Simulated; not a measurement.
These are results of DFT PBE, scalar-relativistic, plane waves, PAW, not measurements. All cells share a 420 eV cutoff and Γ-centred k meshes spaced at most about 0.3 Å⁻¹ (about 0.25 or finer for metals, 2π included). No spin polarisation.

Each guess is relaxed in cell and atoms at zero pressure, on a coarse mesh first where it starts far from rest and then on a converged one. The steps can't lower the symmetry of the start, but it can rise. Energies are static (0 K, no zero-point motion).

Two unrelaxed guesses for BaHf₃H₂:

Guess 1.

```
CELL_PARAMETERS angstrom
4.79349 0.00000 0.00000
0.00000 4.79349 0.00000
0.00000 0.00000 7.67139
ATOMIC_POSITIONS crystal
Ba 0.50000 0.50000 0.00000
Hf 0.00000 0.00000 0.00000
Hf 0.50000 0.50000 0.50000
Hf 0.00000 0.00000 0.50000
H 0.50000 0.00000 0.50000
H 0.00000 0.50000 0.50000
```

Guess 2.

```
CELL_PARAMETERS angstrom
2.02782 -6.81084 0.00000
2.02782 6.81084 0.00000
0.00000 0.00000 4.19671
ATOMIC_POSITIONS crystal
Ba 0.00000 0.00000 0.00000
Hf 0.50000 0.50000 0.50000
Hf 0.31500 0.68500 0.00000
Hf 0.68500 0.31500 0.00000
H 0.12500 0.87500 0.50000
H 0.87500 0.12500 0.50000
```

**Question.** Do they relax into the same structure? If not, which is lower?

**Answer.** No. Guess 1 ends lower, by 263 meV/atom. Guess 1: P4/mmm at 29.4 Å³/atom → P4/mmm at 19.6 Å³/atom; Guess 2: Cmmm at 19.3 Å³/atom → Cmmm at 25.5 Å³/atom. Counting H atoms around Ba and Hf (those within 1.25 times the shortest such distance or 1.15 times the sum of covalent radii, 1.27 where that leaves under three; the shortest distance is added where it exceeds 1.18 times the sum of covalent radii; a slash parts the counts of unlike sites), the end of guess 1 has Ba 8 from 3.8 Å, Hf 4/8 from 3.8 Å and the end of guess 2 has Ba 4, Hf 4/4 from 3.7 Å. End of guess 1. Conventional cell: a = 4.336 Å, c = 6.265 Å. Ba is surrounded by 6 Hf at 3.07–3.13 Å, 8 H at 3.81 Å and 4 Ba at 4.34 Å; Hf on its first site is surrounded by 4 Ba at 3.07 Å and 2 Hf at 3.13 Å; around H lie 4 Hf at 2.17 Å; 2 more sites not described. End of guess 2. Conventional cell: a = 3.202 Å, b = 16.948 Å, c = 5.630 Å. Ba has 4 H at 3.08 Å, 2 Ba at 3.20 Å, 4 Hf at 3.24 Å and 4 Hf at 3.46 Å; Hf on a site of symmetry mmm has 4 H at 2.02 Å, 2 Hf at 3.20 Å and 4 Ba at 3.24 Å; H has 2 Hf at 2.02 Å, 1 H at 2.48 Å and 2 Ba at 3.08 Å; 1 more site not described.

Ends held by symmetry can be saddle points. Neither end is the lowest form computed: that has space group I4/mmm (No. 139) and lies 0.49 eV/atom below the better end. Even the lowest of the cells shown lies +0.74 eV/atom against the elements. These runs have no spin–orbit coupling, which can matter for Hf. With hydrogen, zero-point motion can shift such differences by 10 meV/atom or more. Some structure types and database cells were kept out of the candidates from the start, so a known form may be missing.
